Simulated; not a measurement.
Two structures of PbO₂ were relaxed with r2SCAN in a plane-wave code, without spin polarisation or spin-orbit coupling; one or both may be hypothetical. The fluorite (Fm-3m) cell is metallic, which makes its energy uncertain on these meshes, by up to tens of meV an atom.

- anatase (I4_1/amd): space group I4_1/amd (No. 141), tetragonal; a = 4.228 Å, c = 10.741 Å in the conventional setting, 16.00 Å³ an atom. Pb has 6 O at 2.17–2.18 Å; O has 3 Pb at 2.17–2.18 Å.
- fluorite (Fm-3m): the symmetry is Fm-3m (No. 225, cubic); conventional cell a = 5.316 Å, 12.52 Å³ an atom. Pb is surrounded by 8 O at 2.30 Å; O is surrounded by 4 Pb at 2.30 Å.

The second lies 44 meV an atom above the first.

(1) Which of the two does pressure favour?

(2) Estimate the pressure at which their enthalpies meet, taking both as rigid.

(3) What does the energy difference amount to in temperature?

## Answers

(1) The denser one, fluorite (Fm-3m): its volume is smaller by 16.00 − 12.52 = 3.48 Å³ an atom (21.8 %), so its enthalpy H = E + PV rises more slowly.

(2) P ≈ ΔE/ΔV = 44 meV/3.48 Å³ = 12.6 meV/Å³, and 1 meV/Å³ is 0.16022 GPa: P ≈ 2.0 GPa. It is an estimate: the open phase usually compresses more, which shrinks ΔV and raises the pressure, and barriers, vibrations and other phases are left out.

(3) ΔE/k_B = 44/0.08617 = 511 K, or 1.7 times k_B T at 300 K (a scale, not a transition temperature); as a molar quantity, 4.2 kJ per mole of atoms.

Cost: 8 timed runs behind this (inputs of 3 to 6 atoms) took 2.2 to 52 s of wall time each (median 10 s), on 2 threads of AMD EPYC 7R13 (Zen 3) or Arm Neoverse N1. Of these: r2SCAN single point (2 runs), 3.9 to 11 s each; r2SCAN relaxation (2 runs), 12 to 52 s each. This isn't a like-for-like benchmark. The hosts were shared with other jobs. The program was a development build.
